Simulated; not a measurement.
# AlGaN2: the band gap up the ladder of functionals

The task here is to estimate one member of a computed series from the others.

Program: an electronic-structure code. PAW datasets, plane waves. Simulation only: spin-unpolarised, and no claim that this is the phase found in nature.

## Starting point

The cell was relaxed beforehand with r2SCAN.

Space group P-4m2 (No. 115), tetragonal; a = 3.138 Å, c = 4.423 Å in the conventional setting, 10.89 Å³ an atom. Near Al stand 4 N at 1.89 Å; near N stand 2 Al at 1.89 Å and 2 Ga at 1.95 Å; near Ga stand 4 N at 1.95 Å.

The structure in full:

```cif
data_structure
_symmetry_space_group_name_H-M 'P-4m2'
_symmetry_Int_Tables_number 115
_cell_length_a 3.1385
_cell_length_b 3.1385
_cell_length_c 4.4227
_cell_angle_alpha 90.000
_cell_angle_beta 90.000
_cell_angle_gamma 90.000
_cell_volume 43.56
loop_
_atom_site_label
_atom_site_type_symbol
_atom_site_symmetry_multiplicity
_atom_site_Wyckoff_symbol
_atom_site_fract_x
_atom_site_fract_y
_atom_site_fract_z
_atom_site_occupancy
Al1 Al 1 a 0.00000 0.00000 0.00000 1
N1 N 2 g 0.00000 0.50000 0.23909 1
Ga1 Ga 1 c 0.50000 0.50000 0.50000 1
```

The first run:

input.yaml

```yaml
crystal:
  lattice:
    - [3.1384692125, 0.0, 0.0]
    - [0.0, 3.1384692125, 0.0]
    - [0.0, 0.0, 4.4227207183]
  atoms:
    - { symbol: Al, position: [0.0, 0.0, 0.0] }
    - { symbol: "N", position: [0.0, 0.5, 0.2390927583] }
    - { symbol: Ga, position: [0.5, 0.5, 0.5] }
    - { symbol: "N", position: [0.5, 0.0, 0.7609072417] }
kpoints:
  mp_grid: { grid: [8, 8, 6] }
  band_path:
    path:
      - [[0.0, 0.0, 0.0], [4.241547969918e-51, 0.5, 6.941517108852e-34], [0.5, 0.5, -7.550599089942e-19], [0.0, 0.0, 0.0], [-1.308245319987e-35, 2.15988123035e-50, 0.5], [-4.373458026966e-35, 0.5, 0.5], [0.5, 0.5, 0.5], [-1.308245319987e-35, 2.15988123035e-50, 0.5]]
      - [[4.241547969918e-51, 0.5, 6.941517108852e-34], [-4.373458026966e-35, 0.5, 0.5]]
      - [[0.5, 0.5, -7.550599089942e-19], [0.5, 0.5, 0.5]]
    npoints: 10
hamiltonian:
  xc: pbe
scf:
  occupations: { method: fermi_dirac, width: 0.02 }
  n_extra_bands: 5
output:
  forces: true
  stress: true
  eigenvalues: true
```

Run with:

```console
$ dft run input.yaml --threads 2 --pin off --max-ram 2211MiB --backend cpu --events-out ev --progress --plain --runs-dir out
```

Among the steps run: PBE bands along the symmetry lines; r2SCAN; Single point with HSE06; PBE+SOC at the same geometry; One-shot GW from PBE; Single point with PBE0.

One of the session's tables, all rows but one given; the rest of the session is left out.

| level | gap (eV) |
| --- | --- |
| PBE | 2.85 |
| r2SCAN | 3.37 |
| HSE06 | 4.16 |
| PBE+SOC | 2.85 |
| G0W0@PBE (130 empty bands) | 4.21 |
| PBE0 | ? |

**Question.** Estimate the row for PBE0.

As computed: gap (eV): 4.87. In the column «gap (eV)» it is the highest.

Meshes: PBE 8×8×6, r2SCAN 8×8×6, HSE06 6×6×4, PBE+SOC 8×8×6, PBE0 6×6×4

In words: PBE+SOC gives the least gap, 2.85 eV, and PBE0 the largest, 4.87 eV. PBE reaches 68 % of the G0W0@PBE value, and r2SCAN 80 %. PBE0 lies 0.71 eV above HSE06, which differs from it by screening the long-range exchange. No extrapolation in bands, cutoff or mesh was made for G0W0.

Caveats from the session: Warnings in the runs' records: stress scf threshold loose, stress exchange threshold loose.

Run times: 6 timed runs behind this (inputs of 4 atoms) needed 3.6 to 44 s of wall time each (median 19 s), on 2 threads of Arm Neoverse V2. Of these: PBE band structure, 3.6 s; r2SCAN single point, 6.2 s; PBE0 single point, 42 s; HSE06 single point, 44 s. This isn't a like-for-like benchmark. The hosts were shared, so the times are rough. The program was a development build.
